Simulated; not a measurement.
Structure optimisation: silicon, beta-Sn type

Level of theory: DFT, PBEsol, plane waves (420 eV) with PAW, scalar-relativistic. The PAW files were generated under PBE, with cores re-solved for the functional.

k-point mesh 13×13×9, Fermi-Dirac smearing 0.1 eV, no spin polarisation. Cell and atoms relax.

Starting structure:

```
Si
1.0
    -2.43502    2.43502    1.32952
     2.43502   -2.43502    1.32952
     2.43502    2.43502   -1.32952
Si
2
Direct
  0.00000 0.00000 0.00000
  0.75000 0.25000 0.50000
```

Task: What cell does the relaxation end in?

Result: I4_1/amd with a = 4.777 Å, c = 2.633 Å (c/a = 0.551); 15.02 Å³ per atom against 15.77 at the start (-4.7 %).

Task: How much energy does the relaxation gain?

Result: 12.9 meV per atom.

The k-point mesh keeps fewer symmetry operations than the starting structure has, so the cell can leave it.

Time and hardware: the PBEsol relaxation behind this (2 atoms in its input) took 6 s (wall time) on 2 threads of AMD EPYC 9R45 (Zen 5). The host was shared, and the program was a development build.
